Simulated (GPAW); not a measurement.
# CrB (Fm-3m) in GPAW: reference runs

How does CrB come out in PBE? The cell is run as given.

Everything below comes from runs of GPAW 26.7.0. Logs are shortened: lines on timing, memory, paths and dates and some standing lists are left out, and cuts for length are marked. The log counts tension as positive stress, the text compression.

## 1. The structure

Symmetry: Fm-3m, No. 225, cubic system. Conventional cell: a = 4.159 Å, b = 4.159 Å, c = 4.159 Å, α = 90.00°, β = 90.00°, γ = 90.00°. Around Cr (site symmetry m-3m) lie 6 B at 2.08 Å. B (site symmetry m-3m) is surrounded by 6 Cr at 2.08 Å.

The cell was built by a generator and needn't be a form met in nature.

## 2. Single point, PBE, collinear spin, ferromagnetic start

run.py

```python
from ase import Atoms
from ase.dft.bandgap import bandgap
from ase.io import write
from ase.units import Bohr, GPa
from gpaw import GPAW, PW
from gpaw.elf import elf_from_dft_calculation

atoms = Atoms(['Cr', 'B'],
              cell=[[0.0, 2.07968, 2.07968],
                    [2.07968, 0.0, 2.07968],
                    [2.07968, 2.07968, 0.0]],
              scaled_positions=[[0.5, 0.5, 0.5],
                                [0.0, 0.0, 0.0]],
              pbc=True)
atoms.set_initial_magnetic_moments([3.0, 0.0])

calc = GPAW(mode=PW(800),
            xc='PBE',
            kpts={'size': (11, 11, 11), 'gamma': True},
            occupations={'name': 'fermi-dirac', 'width': 0.05},
            nbands=14,
            convergence={'density': 1e-05, 'energy': 1e-05},
            maxiter=150,
            txt='gpaw.txt')
atoms.calc = calc
energy = atoms.get_potential_energy()
forces = atoms.get_forces()
stress = atoms.get_stress()
calc.write('gs.gpw')
write('result.traj', atoms)
print(f'Energy: {energy:.6f} eV')
print('Forces (eV/A):')
print(forces.round(4))
print('Stress (GPa):', (stress / GPa).round(3))
print('Moments:', calc.get_magnetic_moments().round(3))
print('Fermi level:', round(calc.get_fermi_level(), 4), 'eV')
print(f'Gap: {bandgap(calc)[0]:.4f} eV, direct: {bandgap(calc, direct=True)[0]:.4f} eV')

# fields on the real-space grid
write('density.cube', atoms, data=calc.get_pseudo_density() * Bohr**3)
write('potential.cube', atoms, data=calc.get_electrostatic_potential())
write('spin.cube', atoms, data=(calc.get_pseudo_density(spin=0) - calc.get_pseudo_density(spin=1)) * Bohr**3)
write('elf.cube', atoms, data=elf_from_dft_calculation(calc).data)
```

Potentials or basis: GPAW PAW data sets (gpaw-data 1.2.1), pw.

Command:

```bash
$ OMP_NUM_THREADS=1 python run.py
```

gpaw.txt:

```text
__  _  _
 | _ |_)|_||  |
 |__||  | ||/\| - 26.7.0

Input parameters:
  mode=PW(ecut=800.0),
  convergence={'density': 1e-05, 'energy': 1e-05},
  kpts=MonkhorstPack(size=(11, 11, 11), gamma=True),
  maxiter=150,
  nbands=14,
  occupations=Occupations(name='fermi-dirac', width=0.05),
  xc=XC(name='PBE')

Diagonalizing LCAO Hamiltonian
Converting LCAO to pw mode

              Cr

       B

Atoms  # Å, Bohr magnetons
|   | symbol |        x |        y |        z |    initial magnetic moments |
|---|--------|----------|----------|----------|-----------------------------|
| 0 |     Cr | 2.079680 | 2.079680 | 2.079680 | ( 0.0000,  0.0000,  3.0000) |
| 1 |      B | 0.000000 | 0.000000 | 0.000000 | ( 0.0000,  0.0000,  0.0000) |

Unit cell  # Å
| periodic |        x |        y |        z |  lengths |    angles |
|----------|----------|----------|----------|----------|-----------|
|      yes | 0.000000 | 2.079680 | 2.079680 | 2.941112 | 60.000000 |
|      yes | 2.079680 | 0.000000 | 2.079680 | 2.941112 | 60.000000 |
|      yes | 2.079680 | 2.079680 | 0.000000 | 2.941112 | 60.000000 |

Number of symmetries: 48
Symmetry operations  # r_c * U_cc + t_c -> r_c
|    | kind |            matrix            |
|----|------|------------------------------|
|  0 |  σ   |  1, 0, 0,  1, 0,-1,  1,-1, 0 |
|  1 |  C2  |  1, 0, 0,  1,-1, 0,  1, 0,-1 |
|  2 |  E   |  1, 0, 0,  0, 1, 0,  0, 0, 1 |
|  3 |  σ   |  1, 0, 0,  0, 0, 1,  0, 1, 0 |
|  4 |  C4  |  1, 0,-1,  1, 0, 0,  1,-1, 0 |
|  5 |  S6  |  1, 0,-1,  1,-1, 0,  1, 0, 0 |
|  6 |  σ   |  1, 0,-1,  0, 1,-1,  0, 0,-1 |
|  7 |  C3  |  1, 0,-1,  0, 0,-1,  0, 1,-1 |
|  8 |  S6  |  1,-1, 0,  1, 0, 0,  1, 0,-1 |
|  9 |  C4  |  1,-1, 0,  1, 0,-1,  1, 0, 0 |
| 10 |  C3  |  1,-1, 0,  0,-1, 1,  0,-1, 0 |
| 11 |  σ   |  1,-1, 0,  0,-1, 0,  0,-1, 1 |
| 12 |  σ   |  0, 1, 0,  1, 0, 0,  0, 0, 1 |
| 13 |  C4  |  0, 1, 0,  0, 1,-1, -1, 1, 0 |
| 14 |  C3  |  0, 1, 0,  0, 0, 1,  1, 0, 0 |
| 15 |  S6  |  0, 1, 0, -1, 1, 0,  0, 1,-1 |
| 16 |  C2  |  0, 1,-1,  1, 0,-1,  0, 0,-1 |
| 17 |  σ   |  0, 1,-1,  0, 1, 0, -1, 1, 0 |
| 18 |  S4  |  0, 1,-1,  0, 0,-1,  1, 0,-1 |
| 19 |  C4  |  0, 1,-1, -1, 1, 0,  0, 1, 0 |
| 20 |  C3  |  0, 0, 1,  1, 0, 0,  0, 1, 0 |
| 21 |  σ   |  0, 0, 1,  0, 1, 0,  1, 0, 0 |
| 22 |  S6  |  0, 0, 1,  0,-1, 1, -1, 0, 1 |
| 23 |  C4  |  0, 0, 1, -1, 0, 1,  0,-1, 1 |
| 24 |  S4  |  0, 0,-1,  1, 0,-1,  0, 1,-1 |
| 25 |  C3  |  0, 0,-1,  0, 1,-1,  1, 0,-1 |
| 26 |  C2  |  0, 0,-1,  0,-1, 0, -1, 0, 0 |
| 27 |  S6  |  0, 0,-1, -1, 0, 0,  0,-1, 0 |
| 28 |  S4  |  0,-1, 1,  1,-1, 0,  0,-1, 0 |
| 29 |  C4  |  0,-1, 1,  0, 0, 1, -1, 0, 1 |
| 30 |  C2  |  0,-1, 1,  0,-1, 0,  1,-1, 0 |
| 31 |  σ   |  0,-1, 1, -1, 0, 1,  0, 0, 1 |
| 32 |  C3  |  0,-1, 0,  1,-1, 0,  0,-1, 1 |
| 33 |  S6  |  0,-1, 0,  0, 0,-1, -1, 0, 0 |
| 34 |  S4  |  0,-1, 0,  0,-1, 1,  1,-1, 0 |
| 35 |  C2  |  0,-1, 0, -1, 0, 0,  0, 0,-1 |
| 36 |  C2  | -1, 1, 0,  0, 1, 0,  0, 1,-1 |
| 37 |  S6  | -1, 1, 0,  0, 1,-1,  0, 1, 0 |
| 38 |  S4  | -1, 1, 0, -1, 0, 1, -1, 0, 0 |
| 39 |  C3  | -1, 1, 0, -1, 0, 0, -1, 0, 1 |
| 40 |  S6  | -1, 0, 1,  0, 0, 1,  0,-1, 1 |
| 41 |  C2  | -1, 0, 1,  0,-1, 1,  0, 0, 1 |
| 42 |  C3  | -1, 0, 1, -1, 1, 0, -1, 0, 0 |
| 43 |  S4  | -1, 0, 1, -1, 0, 0, -1, 1, 0 |
| 44 |  C2  | -1, 0, 0,  0, 0,-1,  0,-1, 0 |
| 45 |  i   | -1, 0, 0,  0,-1, 0,  0, 0,-1 |
| 46 |  σ   | -1, 0, 0, -1, 1, 0, -1, 0, 1 |
| 47 |  C2  | -1, 0, 0, -1, 0, 1, -1, 1, 0 |

BZ-sampling:
  Number of BZ points: 1331
  Number of IBZ points: 56

  Monkhorst-Pack size: [11, 11, 11]
  Monkhorst-Pack shift: [0, 0, 0]

K-points  # in reciprocal-cell coordinates
|     |                                coordinates |     weight |
|-----|--------------------------------------------|------------|
|   0 | (  0.00000000,   0.00000000,   0.00000000) | 0.00075131 |
|   1 | (  0.09090909,   0.09090909,   0.00000000) | 0.00450789 |
|   2 | (  0.09090909,   0.09090909,   0.09090909) | 0.00601052 |
|   3 | (  0.18181818,   0.09090909,   0.09090909) | 0.00901578 |
|   4 | (  0.18181818,   0.18181818,   0.00000000) | 0.00450789 |
|   5 | (  0.18181818,   0.18181818,   0.09090909) | 0.01803156 |
|   6 | (  0.18181818,   0.18181818,   0.18181818) | 0.00601052 |
|   7 | (  0.27272727,   0.18181818,   0.09090909) | 0.01803156 |
|   8 | (  0.27272727,   0.18181818,   0.18181818) | 0.01803156 |
|   9 | (  0.27272727,   0.27272727,   0.00000000) | 0.00450789 |
| ... |                                            |            |
|  55 | (  0.45454545,   0.45454545,   0.45454545) | 0.00601052 |

Plane wave coefficients: 941
Cutoff: 800.0 eV

Spin-components: 2 (collinear spins)
Bands:           14
Projectors:      11
Spin-degeneracy: 1
Datatype:        complex128

Parallelization:
  kpt:    1
  domain: 1
  band:   1

Density:
  Valence electrons: 9.0
  Components: 2
  Grid points: [20 20 20]
  Charge: 0.0  # |e|

Potential:
  Grid points: [20 20 20]

species:
  Cr:
    name:    Chromium
    Z:       24.0
    valence: 6
    core:    18
    charge:  0.0  # [|e|]
    compensation charges:
      type: gauss
      rc: 0.35  # [Å]
      lmax: 2
    cutoffs:
      filter: 2.14  # [Å]
      core: 3.04  # [Å]
    projectors
    | kind |    occ | energy [eV] | rcut [Å] |
    |------|--------|-------------|----------|
    |   4s |  1.000 |      -4.007 |    1.164 |
    |   4p |  0.000 |      -0.989 |    1.217 |
    |   3d |  5.000 |      -2.913 |    1.111 |
    |    s |        |      23.205 |    1.164 |
    |    p |        |      26.223 |    1.217 |
    |    d |        |      24.299 |    1.111 |

    Using partial waves for Cr as LCAO basis

  B:
    name:    Boron
    Z:       5.0
    valence: 3
    core:    2
    charge:  0.0  # [|e|]
    compensation charges:
      type: gauss
      rc: 0.20  # [Å]
      lmax: 2
    cutoffs:
      filter: 1.14  # [Å]
      core: 1.38  # [Å]
    projectors
    | kind |    occ | energy [eV] | rcut [Å] |
    |------|--------|-------------|----------|
    |   2s |  2.000 |      -9.443 |    0.635 |
    |   2p |  1.000 |      -3.606 |    0.635 |
    |    s |        |      17.768 |    0.635 |
    |    p |        |      23.605 |    0.635 |
    |    d |        |       0.000 |    0.635 |

    Using partial waves for B as LCAO basis

Reference energy: -29251.867017  # eV

eigensolver:
  PPCG
  Converge bands: occupied
  niter=2

density mixing:
  MSR1-Mixer
  Pratt-step length: 0.05
  Maximum mixing coefficient: 0.75
  Old densities: 10
  SVD Regularization: 0.005
  Good broyden scale: 1.0
  Trust region scale: 1.0
  Backstep threshold: 4.0
  History deletion threshold: 6.0
  Fourier metric: weight=20.0, sigma=0.015

occupation numbers:
  Fermi-Dirac:
    width: 0.0500  # eV

poisson solver:
  ecut: 6400.0  # eV

xc functional:
  name: PBE with 2 nearest neighbor stencil

convergence criteria:
- Maximum integral of absolute [dens]ity change: 1e-05 electrons / valence electron
- Maximum [total energy] change in last 3 cyles: 1e-05 eV / valence electron
- Maximum integral of absolute [eigenst]ate change: 4e-08 eV^2 / valence electron
maximum number of iterations: 150

SCF iterations
|iter     | |      energy | eigst |  dens |  magmom |
|---------|-|-------------|-------|-------|---------|
|iter:   1| |  -16.202776 | +0.00 |       |  +2.9946|
|iter:   2| |  -15.981197 | -1.96 | -0.42 |  +2.8960|
|iter:   3| |  -15.898905 | -1.77 | -0.48 |  +2.2271|
|iter:   4| |  -16.047288 | -2.42 | -0.79 |  +1.5955|
|iter:   5| |  -16.132879 | -2.39 | -0.99 |  +0.7938|
|iter:   6| |  -16.151961 | -2.92 | -1.52 |  +0.1973|
|iter:   7| |  -16.175736 | -2.84 | -1.42 |  +0.1282|
|iter:   8| |  -16.186651 | -2.81 | -1.72 |  -0.0324|
|iter:   9| |  -16.186682 | -4.63 | -2.43 |  +0.0077|
|iter:  10| |  -16.186705c| -5.25 | -2.79 |  +0.0002|
|iter:  11| |  -16.186707c| -6.43 | -3.57 |  -0.0012|
|iter:  12| |  -16.186707c| -7.55c| -3.97 |  -0.0006|
|iter:  13| |  -16.186707c| -8.00c| -4.33 |  -0.0000|
|iter:  14| |  -16.186707c| -8.70c| -5.17c|  +0.0000|

Converged in 14 steps
Energy contributions relative to reference atoms: (reference = -29251.867017)

Energy contributions:
  Kinetic:         -10.757402
  Coulomb:           5.806428
  Zero:              0.274422
  External:          0.000000
  Xc:              -11.504440
  Entropy:          -0.011432
  Spinorbit:         0.000000
  ----------------------------
  Free energy:     -16.192423
  Extrapolated:    -16.186707

dipole moment: (-6.402557, -6.402557, -6.402557)  # |e|*Ang

Total magnetic moment: (0.000000, 0.000000, 0.000027)

Local magnetic moments
|        x |        y |         z |
|----------|----------|-----------|
| 0.000000 | 0.000000 |  0.000029 |  # Cr   0
| 0.000000 | 0.000000 | -0.000005 |  # B    1

Fermi level: 11.011
Eigenvalues  # (at kpt = [0.000, 0.000, 0.000])
| band index |      eig [eV] | occ [0-1] |      eig [eV] | occ [0-1] |
|------------|---------------|-----------|---------------|-----------|
|          0 |        -0.739 |     1.000 |        -0.739 |     1.000 |
|          1 |         9.747 |     1.000 |         9.747 |     1.000 |
|          2 |         9.747 |     1.000 |         9.747 |     1.000 |
|          3 |         9.747 |     1.000 |         9.747 |     1.000 |
|          4 |        10.524 |     1.000 |        10.524 |     1.000 |
|          5 |        10.524 |     1.000 |        10.524 |     1.000 |
|          6 |        15.332 |     0.000 |        15.332 |     0.000 |
|          7 |        15.332 |     0.000 |        15.332 |     0.000 |
|          8 |        15.332 |     0.000 |        15.332 |     0.000 |
|          9 |        20.678 |     0.000 |        20.678 |     0.000 |
|         10 |        20.678 |     0.000 |        20.678 |     0.000 |
|         11 |        20.678 |     0.000 |        20.678 |     0.000 |
|         12 |        26.074 |     0.000 |        26.073 |     0.000 |
|         13 |        28.773 |     0.000 |        28.737 |     0.000 |

No gap
No difference between direct/indirect transitions

Forces  # eV/Ang
|       x |        y |        z |
|---------|----------|----------|
| 0.00000 | -0.00000 | -0.00000 |  # Cr   0
| 0.00000 |  0.00000 |  0.00000 |  # B    1

Stress tensor  # eV/Ang^3
|         x |         y |         z |
|-----------|-----------|-----------|
| -0.011721 |  0.000000 | -0.000000 |
|  0.000000 | -0.011721 |  0.000000 |
| -0.000000 |  0.000000 | -0.011721 |

# Writing to gs.gpw (mode='')
```

It took 30 s on 1 thread of Arm Neoverse V2, shared host; peak memory 0.17 GiB.

Results:

| Property | Result |
| --- | --- |
| Free energy | -16.1924 eV |
| Pressure | 1.9 GPa |
| Band gap on the k mesh | none (metal or under the smearing width) |
| Net moment | 0.00 μB per cell |

Levels at points of the mesh, in eV from the Fermi level:
Spin up:
| k point | band 2 | band 3 | band 4 | band 5 | band 6 | band 7 |
| --- | --- | --- | --- | --- | --- | --- |
| (0.00, 0.00, 0.00) | -1.26 | -1.26 | -1.26 | -0.49 | -0.49 | 4.32 |
Spin down:
```csv
k point,band 1,band 2,band 3,band 4,band 5,band 6,band 7,band 8
"(0.00, 0.00, 0.00)",-11.75,-1.26,-1.26,-1.26,-0.49,-0.49,4.32,4.32
```

Caveat: the starting moments collapsed, and a magnetic state may lie lower.
